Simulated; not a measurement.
6 guesses for Ge2Te3O and where they end

Theory: DFT PBE, scalar-relativistic, plane waves, PAW. All cells share a 420 eV cutoff and Γ-centred k meshes spaced at most about 0.3 Å⁻¹ (about 0.25 or finer for metals, 2π included). No spin polarisation in the final relaxations.

Each guess was relaxed in cell and atoms at zero pressure, within the symmetry of its start. All energies are static (0 K, no zero-point motion). Coordination counts Ge or Te atoms around O (for each partner element, those within 1.25 times its shortest distance or 1.15 times the sum of covalent radii, where it is the nearest in units of that sum or under 1.3; the shortest distance is added where it is long for a bond).

```
guess      made from  start group  V start (Å³/atom)  end group  V end (Å³/atom)  coordination at the end  gap on mesh (eV)  E over the lowest end (meV/atom)
    1    random cell         Immm               28.2       Immm             33.5                      O 2                 0                               494
    2   ZrCo3B2 type       P6/mmm               24.1     P6/mmm             27.5           O 6 from 3.5 Å                 0                               795
    3  Zr2CuSb3 type        P-4m2               24.9          ?                ?                        ?                 ?                                 ?
    4    random cell       P6/mmm               27.4     P6/mmm             36.8                      O 2                 0                                 0
    5   Y2GeRh3 type         R-3m               24.9       R-3m             23.5           O 6 from 2.6 Å                 0                               349
    6   Li3LaP2 type        P-3m1               25.6      P-3m1             22.9           O 6 from 2.5 Å                 0                               119
```

Guess 3 as it starts:

```
CELL_PARAMETERS angstrom
4.07440 0.00000 0.00000
0.00000 4.07440 0.00000
0.00000 0.00000 8.99286
ATOMIC_POSITIONS crystal
Ge 0.00000 0.50000 0.73650
Ge 0.50000 0.00000 0.26350
Te 0.50000 0.50000 0.00000
Te 0.00000 0.50000 0.38350
Te 0.50000 0.00000 0.61650
O 0.00000 0.00000 0.00000
```

Task: Fill in the missing row: what does this guess relax into, and where does it rank?

Result: It ends in space group P-4m2 (No. 115), with a = 3.592 Å, c = 11.349 Å, 24.4 Å³/atom and no gap. It lies 185 meV/atom over the lowest end, above guess 6 and below guess 5. Counting Ge or Te atoms around O, this end has O 4 from 2.5 Å and the lowest (guess 4) has O 2.

Space group P-4m2 (No. 115). a = 3.592 Å, b = 3.592 Å, c = 11.349 Å, α = 90.00°, β = 90.00°, γ = 90.00°
```tsv
atom	site	symmetry	x	y	z
Ge	2g	2mm.	0.0000	0.5000	0.7724
Te	1b	-4m2	0.5000	0.5000	0.0000
Te	2g	2mm.	0.0000	0.5000	0.3494
O	1a	-4m2	0.0000	0.0000	0.0000
```

Energies over the elements count from the elements' standard structures at the same level (O₂ as a molecule), with no fitted energy shifts.

Task: Is the lowest end bound against the elements?

Result: Yes: its formation energy is −0.08 eV/atom. Whether it is stable depends on the other phases of the system, which aren't compared here.

No dispersion correction is applied, so the spacing and binding between layers, chains or molecules are poorly described (P6/mmm at 36.8 Å³/atom, P-4m2, Immm), and this can change margins and order among such cells. These runs have no spin–orbit coupling, which can matter for Te. A magnetic state wasn't ruled out in cells without spin, among them P6/mmm at 27.5 Å³/atom. The reference form of Te is held partly by dispersion forces, which this level lacks. Cells relaxed within their symmetry can be saddle points. A lower structure may well exist outside this small set. Some candidate types were left out of the draw beforehand, so a known form may be missing.

Timing: 6 of the runs behind this (PBE cell relaxation; inputs of 6 atoms) took 38 s to 5.6 min of wall time each (median 2.7 min), on one thread of AMD EPYC 9R45 (Zen 5). Launch command: `dft run input.yaml --threads 1 --pin off --max-ram 2560MiB --backend cpu --events-out ev --progress --plain --runs-dir out`. The hosts were shared, so the times are rough. The program was a development build.
